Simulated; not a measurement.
Single point with PBE, no spin polarisation. Cutoff 420 eV, PAW datasets, 7×7×5 Γ-centred k mesh, fermi-dirac filling (width 0.15 eV).

Computed maps in the lattice plane spanned by a (left to right, 5.34 Å, 16 points from zero) and b (bottom to top, 5.34 Å, 16 points from zero), 107° apart, at height 0.000 along c. The fields are smooth PAW ones with compensation charges, not the true ones near nuclei.

Valence density. Digits on a logarithmic scale: 0 up to 0.03 e/Å³, each further digit a factor of 1.6, 9 from 1.3 e/Å³ up:
```
7999755787188655
8998655788787556
7987545788876446
6765434567654345
5554333455543334
5555433344443334
6777543345543335
8888654456654446
8788754566654468
7178654566655578
8887544455555678
8876433344556778
7654333344567777
5554433346777765
4566544568888754
6787655688788754
```

ELF. Ten even steps from '0' (0.00) to '9' (0.88):
```
3555325991038721
4564226993389522
4543115999998312
2321113689974112
1221100244421111
3565300111111111
8999621111111114
9999841122211137
6139941122211158
1039941122211367
4389721111123578
8898411111134578
6753111111355445
2221111135677422
1122211478788521
2344213896148621
```

**Question.** The cell is Rh2S3. Which atoms lie within 0.2 Å of this plane, and where (fractions of a and b)?

**Answer.** S at (0.07, 0.39), S at (0.61, 0.93). The whole cell:
```xyz
10
Lattice="3.1664 4.2949 0.0000 3.1664 -4.2949 0.0000 0.0000 0.0000 -6.4749" Properties=species:S:1:pos:R:3 pbc="T T T"
Rh    3.1664    0.6288   -1.0548
Rh    3.1664   -0.6288   -4.2922
S     1.4363   -1.3787    0.0000
S     4.8965    1.3787   -3.2374
S     4.8965   -1.3787    0.0000
S     1.4363    1.3787   -3.2374
S     3.1664    2.5263   -5.4538
S     3.1664   -2.5263   -2.2164
Rh    3.1664   -3.3870   -5.7335
Rh    3.1664    3.3870   -2.4961
```

Origin: a known structure type with other elements, at an estimated volume, so it need not be a known compound. Caveats: many states at the Fermi level without spin polarisation, so a magnetic state may lie lower; atoms or cell far from equilibrium.

The run behind this (10 atoms in its input) took 3.6 min of wall time on one thread (processor not recorded). The program was a development build.
